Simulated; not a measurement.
RaF2, relaxed from a CaCl2-type start to space group P4_2/mnm (read at 0.02 Å)

Level of theory: DFT, PBE, scalar-relativistic, no spin polarisation; plane waves to 600 eV with PAW datasets, Γ-centred 4×4×6 mesh, 0.05 eV Gaussian smearing; PAW files: the program's generated set soft_2.

```yaml
crystal:
  lattice:
    - [6.09998, 0.00000, 0.00000]
    - [0.00000, 6.11432, 0.00000]
    - [0.00000, 0.00000, 4.31939]
  atoms:
    - { symbol: Ra, position: [0.00000, 0.00000, 0.00000] }
    - { symbol: Ra, position: [0.50000, 0.50000, 0.50000] }
    - { symbol: F, position: [0.31196, 0.31143, 0.00000] }
    - { symbol: F, position: [0.81196, 0.18857, 0.50000] }
    - { symbol: F, position: [0.18804, 0.81143, 0.50000] }
    - { symbol: F, position: [0.68804, 0.68857, 0.00000] }
```

This is a trial structure; measured cells of the compound in the Crystallography Open Database are in space group Fm-3m.

The geometry was relaxed with PBE to a residual pressure of -0.1 GPa and stays fixed; the gap of the first row includes a band path, the others are on their meshes. A negative pressure means that the level wants a smaller cell.

```
level  k-mesh  gap (eV)  P (GPa)  rough cost (core-min)
  PBE   4×4×6      5.32     -0.1                      –
```

(1) One more run on this cell gave a gap of 5.28 eV, a pressure of -1.9 GPa. Which level was it?
A. r²SCAN (4×4×6)
B. PBE with spin–orbit coupling (4×4×6)
C. PBEsol (4×4×6)
D. LDA (4×4×6)

(2) One more run on this cell gave a gap of 5.88 eV, a pressure of -0.8 GPa. Which level was it?
A. PBEsol (4×4×6)
B. PBE with spin–orbit coupling (4×4×6)
C. r²SCAN (4×4×6)
D. LDA (4×4×6)

Answers:

(1) C.

(2) C.

The levels offered and not asked for:
```json
{"level": "PBE with spin–orbit coupling", "k-mesh": "4×4×6", "gap (eV)": "5.01", "P (GPa)": "-0.2", "rough cost (core-min)": "8"}
{"level": "LDA", "k-mesh": "4×4×6", "gap (eV)": "5.02", "P (GPa)": "-3.7", "rough cost (core-min)": "1.4"}
```

**Why the levels differ.**

The pressures rise from LDA over PBEsol to PBE. The gradient terms favour an uneven density and so weaken the binding; PBEsol's are smaller than PBE's, and LDA has none.

Spin–orbit coupling narrows the gap on the mesh by 0.31 eV: it mixes and splits the levels near the band edges, and the outer parts move into the gap.

Semilocal functionals underestimate band gaps, commonly by a third or more.

Pressures are a third of the stress tensor's trace; costs are rough, on shared cores.
